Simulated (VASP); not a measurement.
# C7N (Fm-3m) in VASP: further runs, part 2 of 2

VASP 6.6.1.

**4. Single point, PBE, collinear spin, typed start (species swapped into the Zn7Tc type (Fm-3m, No. 225))**

The input, INCAR:

```
SYSTEM = C7N
PREC = Accurate
ENCUT = 520
EDIFF = 1E-6
ISMEAR = 0
SIGMA = 0.1
LREAL = .False.
LASPH = .True.
NELM = 150
ALGO = Normal
ISIF = 2
LWAVE = .False.
LCHARG = .False.
ISPIN = 2
MAGMOM = 1 1 1 1 1 1 1 1
LORBIT = 11
GGA = PE
NBANDS = 30
```

The input, KPOINTS:

```
Automatic mesh
0
Gamma
  4 4 4
  0 0 0
```

The input, POSCAR:

```
C7N
1.0
    0.0000000000      3.5989283300      3.5989283300
    3.5989283300      0.0000000000      3.5989283300
    3.5989283300      3.5989283300      0.0000000000
C N
7 1
Direct
    0.5000000000      0.0000000000      0.0000000000
    0.0000000000      0.5000000000      0.5000000000
    0.0000000000      0.5000000000      0.0000000000
    0.5000000000      0.0000000000      0.5000000000
    0.0000000000      0.0000000000      0.5000000000
    0.5000000000      0.5000000000      0.0000000000
    0.5000000000      0.5000000000      0.5000000000
    0.0000000000      0.0000000000      0.0000000000
```

Potentials or basis: VASP PAW PBE potentials, release 64 (C, N).

Command:

```
$ cat potpaw_PBE.64/C/POTCAR potpaw_PBE.64/N/POTCAR > POTCAR
$ mpirun -np 1 vasp_std > vasp.out
```

OUTCAR:

```text
SYSTEM = C7N
   PREC = Accurate
   ENCUT = 520
   EDIFF = 1E-6
   ISMEAR = 0
   LREAL = .False.
   LASPH = .True.
   NELM = 150
   ISIF = 2
   ISPIN = 2
   LORBIT = 11
   GGA = PE

 ion  position               nearest neighbor table
   1  0.500  0.000  0.000-
   2  0.000  0.500  0.500-
   3  0.000  0.500  0.000-
   4  0.500  0.000  0.500-
   5  0.000  0.000  0.500-
   6  0.500  0.500  0.000-
   7  0.500  0.500  0.500-
   8  0.000  0.000  0.000-

  LATTYP: Found a face centered cubic cell.
 ALAT       =     7.1978566600

  Lattice vectors:

 A1 = (   0.0000000000,   3.5989283300,   3.5989283300)
 A2 = (   3.5989283300,   0.0000000000,   3.5989283300)
 A3 = (   3.5989283300,   3.5989283300,   0.0000000000)

Analysis of symmetry for initial positions (statically):
=====================================================================
 Subroutine PRICEL returns:
 Original cell was already a primitive cell.

 Routine SETGRP: Setting up the symmetry group for a
 face centered cubic supercell.

 Subroutine GETGRP returns: Found 48 space group operations
 (whereof 48 operations were pure point group operations)
 out of a pool of 48 trial point group operations.

The static configuration has the point symmetry O_h .

Analysis of symmetry for dynamics (positions and initial velocities):
=====================================================================
 Subroutine PRICEL returns:
 Original cell was already a primitive cell.

 Routine SETGRP: Setting up the symmetry group for a
 face centered cubic supercell.

 Subroutine GETGRP returns: Found 48 space group operations
 (whereof 48 operations were pure point group operations)
 out of a pool of 48 trial point group operations.

[... 172 lines left out ...]
      1     -12.1026      1.00000
      2      -8.9726      1.00000
      3      -6.1405      1.00000
      4      -6.1405      1.00000
      5      -6.1405      1.00000
      6      -4.7778      1.00000
[... 237 lines left out ...]
     27       4.5003      0.00000
     28       4.5852      0.00000
 Fermi energy:         2.2433824109

 spin component 2

 k-point     1 :       0.0000    0.0000    0.0000
  band No.  band energies     occupation
      1     -12.1026      1.00000
      2      -8.9724      1.00000
      3      -6.1408      1.00000
      4      -6.1408      1.00000
      5      -6.1408      1.00000
      6      -4.7778      1.00000
[... 237 lines left out ...]
     27       4.5002      0.00000
     28       4.5850      0.00000
 [bands above 28 left out]

------------------------ aborting loop because EDIFF is reached ----------------------------------------

  FORCE on cell =-STRESS in cart. coord.  units (eV):
  Direction    XX          YY          ZZ          XY          YZ          ZX
  --------------------------------------------------------------------------------------
  -------------------------------------------------------------------------------------
  Total      -16.6418831    -16.6418831    -16.6418831      0.0000000     -0.0000000     -0.0000000
  in kB     -285.9983053   -285.9983053   -285.9983053      0.0000000     -0.0000000     -0.0000000
  external PRESSURE =    -285.9983053 kB  Pullay stress =       0.0000000 kB

 VOLUME and BASIS-vectors are now :
 -----------------------------------------------------------------------------
  energy-cutoff  :      520.00
  volume of cell :       93.23
      direct lattice vectors                 reciprocal lattice vectors
     0.000000000  3.598928330  3.598928330    -0.138930246  0.138930246  0.138930246
     3.598928330  0.000000000  3.598928330     0.138930246 -0.138930246  0.138930246
     3.598928330  3.598928330  0.000000000     0.138930246  0.138930246 -0.138930246

 POSITION                                       TOTAL-FORCE (eV/Angst)
 -----------------------------------------------------------------------------------
      0.00000      1.79946      1.79946         0.000000     -0.000000      0.000000
      3.59893      1.79946      1.79946         0.000000      0.000000      0.000000
      1.79946      0.00000      1.79946         0.000000     -0.000000     -0.000000
      1.79946      3.59893      1.79946         0.000000      0.000000     -0.000000
      1.79946      1.79946      0.00000        -0.000000      0.000000     -0.000000
      1.79946      1.79946      3.59893        -0.000000      0.000000      0.000000
      3.59893      3.59893      3.59893        -0.000000      0.000000      0.000000
      0.00000      0.00000      0.00000        -0.000000      0.000000      0.000000
 -----------------------------------------------------------------------------------
    total drift:                                0.000000     -0.000000      0.000000

  FREE ENERGIE OF THE ION-ELECTRON SYSTEM (eV)
  ---------------------------------------------------
  free  energy   TOTEN  =       -32.3626187205 eV

  energy  without entropy=      -32.3619483933  energy(sigma->0) =      -32.36228356

 total charge

# of ion       s       p       d       tot
------------------------------------------
    1        1.088   0.852   0.000   1.940
    2        1.088   0.852   0.000   1.940
    3        1.088   0.852   0.000   1.940
    4        1.088   0.852   0.000   1.940
    5        1.088   0.852   0.000   1.940
    6        1.088   0.852   0.000   1.940
    7        1.085   0.868   0.000   1.953
    8        1.396   1.861   0.000   3.257
--------------------------------------------------
tot          9.008   7.841   0.000  16.849

 magnetization (x)

# of ion       s       p       d       tot
------------------------------------------
    1       -0.000  -0.000   0.000  -0.000
    2       -0.000  -0.000   0.000  -0.000
    3       -0.000  -0.000   0.000  -0.000
    4       -0.000  -0.000   0.000  -0.000
    5       -0.000  -0.000   0.000  -0.000
    6       -0.000  -0.000   0.000  -0.000
    7        0.000   0.000   0.000   0.000
    8        0.000   0.000   0.000   0.000
--------------------------------------------------
tot         -0.000   0.000   0.000   0.000
```

OSZICAR:

```text
N       E                     dE             d eps       ncg     rms          rms(c)
DAV:   1     0.769674991111E+02    0.76967E+02   -0.14994E+04   960   0.974E+02
DAV:   2    -0.248198039101E+02   -0.10179E+03   -0.91537E+02  1240   0.169E+02
DAV:   3    -0.307864494647E+02   -0.59666E+01   -0.57970E+01  1048   0.350E+01
DAV:   4    -0.310877624230E+02   -0.30131E+00   -0.29158E+00  1680   0.564E+00
DAV:   5    -0.310911758620E+02   -0.34134E-02   -0.34094E-02  1292   0.496E-01    0.867E+00
DAV:   6    -0.340904976313E+02   -0.29993E+01   -0.10887E+01  1482   0.115E+01    0.108E+01
DAV:   7    -0.322355974333E+02    0.18549E+01   -0.36021E+00  1380   0.656E+00    0.255E+00
DAV:   8    -0.323044784340E+02   -0.68881E-01   -0.50971E-01  1192   0.310E+00    0.195E+00
DAV:   9    -0.323580892173E+02   -0.53611E-01   -0.67709E-02  1246   0.118E+00    0.674E-01
DAV:  10    -0.323621673740E+02   -0.40782E-02   -0.12173E-02  1224   0.492E-01    0.161E-01
DAV:  11    -0.323624980780E+02   -0.33070E-03   -0.18666E-03  1196   0.200E-01    0.791E-02
DAV:  12    -0.323625411868E+02   -0.43109E-04   -0.33492E-04  1132   0.816E-02    0.593E-02
DAV:  13    -0.323626128227E+02   -0.71636E-04   -0.91340E-05  1230   0.444E-02    0.154E-02
DAV:  14    -0.323626183328E+02   -0.55101E-05   -0.92708E-06  1194   0.143E-02    0.453E-03
DAV:  15    -0.323626187205E+02   -0.38764E-06   -0.74522E-07   590   0.447E-03
   1 F= -.32362619E+02 E0= -.32362284E+02  d E =-.670327E-03  mag=     0.0002
```

stdout:

```text
POSCAR found type information on POSCAR C N
 POSCAR found :  2 types and       8 ions
 scaLAPACK will be used
 LDA part: xc-table for (Slater+PW92), standard interpolation
 POSCAR, INCAR and KPOINTS ok, starting setup
 FFT: planning ... GRIDC
 FFT: planning ... GRID_SOFT
 FFT: planning ... GRID
 WAVECAR not read
 entering main loop
```

It took 78 s on 1 thread of Intel Xeon Platinum 8375C at 2.90GHz (Ice Lake), shared host; peak memory 0.27 GiB.

What came out:

```
Free energy                                           : -32.3626 eV
Pressure                                              : -28.6 GPa
Band gap on the k mesh                                : none (metal or under the smearing width)
Net moment                                            : 0.00 μB per cell
Valence electrons inside the program's atomic spheres : C 1.94, 1.95; N 3.26
```

Levels at points of the mesh, in eV from the Fermi level:
Spin up:
| k point | band 12 | band 13 | band 14 | band 15 | band 16 | band 17 | band 18 | band 19 |
| --- | --- | --- | --- | --- | --- | --- | --- | --- |
| (0.00, 0.00, 0.00) | -4.87 | -3.77 | -3.77 | -3.77 | 1.07 | 1.07 | 1.07 | 1.74 |
| (0.50, 0.00, 0.00) | -2.65 | -2.58 | -2.58 | -0.41 | 0.52 | 0.83 | 0.90 | 0.90 |
| (0.50, 0.50, 0.00) | -1.59 | -1.43 | -1.10 | -1.10 | -0.99 | -0.74 | 0.30 | 0.37 |
Spin down:
| k point | band 12 | band 13 | band 14 | band 15 | band 16 | band 17 | band 18 | band 19 |
| --- | --- | --- | --- | --- | --- | --- | --- | --- |
| (0.00, 0.00, 0.00) | -4.87 | -3.77 | -3.77 | -3.77 | 1.07 | 1.07 | 1.07 | 1.74 |
| (0.50, 0.00, 0.00) | -2.65 | -2.58 | -2.58 | -0.41 | 0.52 | 0.83 | 0.90 | 0.90 |
| (0.50, 0.50, 0.00) | -1.59 | -1.43 | -1.10 | -1.10 | -0.99 | -0.74 | 0.30 | 0.37 |

Caveat: the k mesh is coarse (spacing up to 0.38 Å⁻¹), so the values aren't converged; the pressure on the cell as given is tens of GPa.

**5. Overview**

| task | spin | cell | k mesh | cutoff (eV) | mesh quality | gap on the mesh (eV) | pressure (GPa) |
| --- | --- | --- | --- | --- | --- | --- | --- |
| single point | off | species swapped into the Zn7Tc type (Fm-3m, No. 225) | 10 × 10 × 10 | 520 | not flagged | none | 0.0 |
| relaxation of cell and atoms | off | relaxed from: species swapped into the Zn7Tc type (Fm-3m, No. 225) | 10 × 10 × 10 | 600 | not flagged | - | 0.0 |
| single point | collinear, typed start | species swapped into the Zn7Tc type (Fm-3m, No. 225) | 4 × 4 × 4 | 520 | coarse | none | -28.6 |

Alike in all rows: level PBE; potentials or basis VASP PAW PBE potentials, release 64 (C, N); smearing gaussian 0.1 eV.

Caveats: some runs use coarse meshes; the relaxation stopped at its first step, so nothing moved (some runs); the bands computed are all filled at some k points, so no gap is given (some runs); the pressure on the cell as given is tens of GPa (some runs).

Absolute energies hang on the potentials; compare differences alone.
